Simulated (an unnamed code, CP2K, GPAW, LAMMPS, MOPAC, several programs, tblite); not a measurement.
# CdTe from cheap methods to r2SCAN

CdTe is computed with 14 methods, from the cheapest up to r2SCAN.

Method: no spin polarisation, static lattice; gaps from single points on the cell relaxed beforehand with r²SCAN, in LAMMPS, MOPAC, tblite, CP2K, GPAW, the unnamed code (versions at each run).

2 further runs of the same task are left out: 2 set aside as unsound or not needed.

## (1) The starting structure

Symmetry: P6_3mc, No. 186, hexagonal system. The conventional cell has a = 4.634 Å, b = 4.634 Å, c = 7.596 Å, α = 90.00°, β = 90.00°, γ = 120.00°. Around Cd (site symmetry 3m) lie 4 Te at 2.84 Å. Around Te (site symmetry 3m) lie 4 Cd at 2.84 Å.

Structure file:

```
CELL_PARAMETERS angstrom
4.63411 0.00000 0.00000
-2.31705 4.01326 0.00000
0.00000 0.00000 7.59631
ATOMIC_POSITIONS crystal
Cd 0.33333 0.66667 0.00027
Cd 0.66667 0.33333 0.50027
Te 0.33333 0.66667 0.37473
Te 0.66667 0.33333 0.87473
```

The structure type (wurtzite) is imposed and need not be the compound's stable one.

**Question.** The methods are CdTe.bop.table, CdTeSe.bop.table, CdTeZnSeHgS0.sw, PM6, PM7, GFN1-xTB (tblite), GFN2-xTB (tblite), PBE/DZVP, PBE/single-zeta, PBE/SZV, coarse PBE, GLLB-SC, PBE, r2SCAN. What gap does r2SCAN give on this cell, and which other methods (full PBE left aside) come nearest to r2SCAN and farthest in gap, volume and bulk modulus?

| quantity | value |
| --- | --- |
| r2SCAN | gap 1.21 eV, 35.32 Å³/atom, B₀ 40 GPa |
| gap: nearest and farthest of the other methods | PBE/SZV, GLLB-SC (about 0.17 eV off); PM7 (+4.44 eV) |
| volume: nearest and farthest of the other methods | CdTeSe.bop.table (-3.5 %), CdTe.bop.table (+12.7 %) |
| bulk modulus: nearest and farthest of the other methods | CdTeZnSeHgS0.sw, GFN1-xTB (tblite) (about 6 % off); PM7 (+268 %) |

In words: For the gap (full PBE left aside), PBE/SZV, GLLB-SC tie for nearest to r2SCAN; PM7 is farthest. Among the 8 methods compared for the volume (full PBE left aside), CdTeSe.bop.table is nearest to r2SCAN and CdTe.bop.table farthest. For the bulk modulus (full PBE left aside), CdTeZnSeHgS0.sw, GFN1-xTB (tblite) tie for nearest to r2SCAN; PM7 is farthest. Classical potentials are fitted to lattice constants of common crystals, so a close volume there is built in, not predicted. A minimal basis or a coarse cutoff and mesh shifts results by its own error, so closeness to r2SCAN can be chance. Cluster runs see only the k-points that fold onto the zone centre, so their gaps can miss the band edges. GLLB-SC is compared with its derivative discontinuity added. PM6 ended in an unphysical state and is left out of the comparison. No volume is given for PBE/single-zeta, coarse PBE, which can hide a larger miss. CPU times on this cell: r2SCAN, 23 s. GFN1-xTB (tblite) disagrees with r2SCAN even on whether there is a gap. r2SCAN is a yardstick, not the truth: it usually gives gaps below the measured ones. Spin-orbit coupling is left out throughout.

Hardware for the timed runs behind this: 1 to 2 threads of Arm Neoverse V2. The hosts were shared, and the unnamed code was a development build.
